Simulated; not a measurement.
Level of theory: DFT PBE, scalar-relativistic, plane waves, PAW. Settings: cutoff 420 eV, Γ-centred meshes spaced at most about 0.3 Å⁻¹, and about 0.25 Å⁻¹ or finer for metals (2π included), Gaussian smearing. No spin polarisation in the final relaxations.

Temperature and zero-point effects are left out.

Compare these two cells of GaP, each relaxed at this level.

A.

```cif
data_structure
_symmetry_space_group_name_H-M 'P-3m1'
_symmetry_Int_Tables_number 164
_cell_length_a 3.8180
_cell_length_b 3.8180
_cell_length_c 6.3262
_cell_angle_alpha 90.000
_cell_angle_beta 90.000
_cell_angle_gamma 120.000
_cell_volume 79.86
loop_
_atom_site_label
_atom_site_type_symbol
_atom_site_symmetry_multiplicity
_atom_site_Wyckoff_symbol
_atom_site_fract_x
_atom_site_fract_y
_atom_site_fract_z
_atom_site_occupancy
Ga1 Ga 2 d 0.33333 0.66667 0.67371 1
P1 P 2 c 0.00000 0.00000 0.82648 1
```

B.

```cif
data_structure
_symmetry_space_group_name_H-M 'R-3m:H'
_symmetry_Int_Tables_number 166
_cell_length_a 3.8847
_cell_length_b 3.8847
_cell_length_c 19.3037
_cell_angle_alpha 90.000
_cell_angle_beta 90.000
_cell_angle_gamma 120.000
_cell_volume 252.28
loop_
_atom_site_label
_atom_site_type_symbol
_atom_site_symmetry_multiplicity
_atom_site_Wyckoff_symbol
_atom_site_fract_x
_atom_site_fract_y
_atom_site_fract_z
_atom_site_occupancy
Ga1 Ga 6 c 0.66667 0.33333 0.89776 1
P1 P 6 c 0.00000 0.00000 0.94248 1
```

Question: Which form is favoured at zero pressure, and by what margin per atom?

Answer: B is lower, by 205 meV/atom. A has space group P-3m1 (No. 164), 20.0 Å³/atom and no gap on its mesh; B has Ga and P ordered on diamond sites, space group R-3m (No. 166), 21.0 Å³/atom and a gap of 0.81 eV. A and B both hold P–P pairs. In A, Ga has 3 P at 2.41 Å; around P lie 1 P at 2.20 Å and 3 Ga at 2.41 Å. In B, Ga has 3 P at 2.40 Å and 1 Ga at 2.49 Å; P has 1 P at 2.22 Å and 3 Ga at 2.40 Å. Both come from invented guesses. The part of the Crystallography Open Database at hand lists GaP in space group No. 216, which no cell shown has.

Weakly bound directions are ill-defined at this level, which has no dispersion term (P-3m1), and this can change margins and order among such cells. Kohn–Sham gaps at this level usually fall short of measured ones. Cells relaxed within their symmetry can be saddle points. The R-3m cell of GaP came from shaking the P-3m1 one.

Time and hardware: of two of the runs behind this (PBE cell relaxation; inputs of 4 atoms), the shorter took 53 s of wall time and the longer 56 s, on one thread of Intel Xeon Platinum 8488C (Sapphire Rapids). Launch command: `dft run input.yaml --threads 1 --pin off --max-ram 2560MiB --backend cpu --events-out ev --progress --plain --runs-dir out`. The hosts were shared, and the program was a development build.
